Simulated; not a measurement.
Is this structure of LuBeAs stable?

Atoms and cell were relaxed at zero pressure (-20.3 % in volume from the start). The relaxed cell:

```yaml
crystal:
  lattice:
    - [3.79121, 0.00000, 0.00000]
    - [-1.89560, 3.28328, 0.00000]
    - [0.00000, 0.00000, 7.82956]
  atoms:
    - { symbol: Lu, position: [0.00000, 0.00000, 0.00000] }
    - { symbol: Lu, position: [0.00000, 0.00000, 0.50000] }
    - { symbol: Be, position: [0.33333, 0.66667, 0.75000] }
    - { symbol: Be, position: [0.66667, 0.33333, 0.25000] }
    - { symbol: As, position: [0.33333, 0.66667, 0.25000] }
    - { symbol: As, position: [0.66667, 0.33333, 0.75000] }
```

Space group P6_3/mmc (No. 194); conventional cell a = 3.791 Å, b = 3.791 Å, c = 7.830 Å, α = 90.00°, β = 90.00°, γ = 120.00°.

Computed with plane-wave PAW DFT: PBE, 420 eV cutoff, 6×6×4 Γ-centred mesh, gaussian occupations of width 0.049 eV. Spin: none; no U, no spin-orbit coupling.

Where does it lie against the elements?

-0.695 eV an atom at 0 K against the elements' lowest computed crystals and the free molecules of gases, with no empirical correction.

Is it stable against splitting into other phases?

Among the phases that we computed and relaxed alike, the lowest mixture with other formulas is 33 % Be + 67 % LuAs (shares of atoms). The cell lies 262 meV an atom above it, so it would gain by splitting into them.

The start was: a known structure type with other elements put in, at an estimated volume. An invented cell need not be a known compound.

Caveats: differences under 20 meV an atom lie within the error of meshes and cutoff; the relaxation keeps the start's symmetry, so a distorted cell may lie lower; the k mesh is coarse if the cell is a metal.

Cost: the run behind this (6 atoms in its input) needed 2.4 min (wall time) on 2 threads of AMD EPYC 7R43 (Zen 3), with a peak memory of 0.56 GiB. Launch command: `dft run input.yaml --threads 2 --pin off --max-ram 3584MiB --backend cpu --events-out ev --progress --plain --runs-dir out`. The host was shared, and the program was a development build.
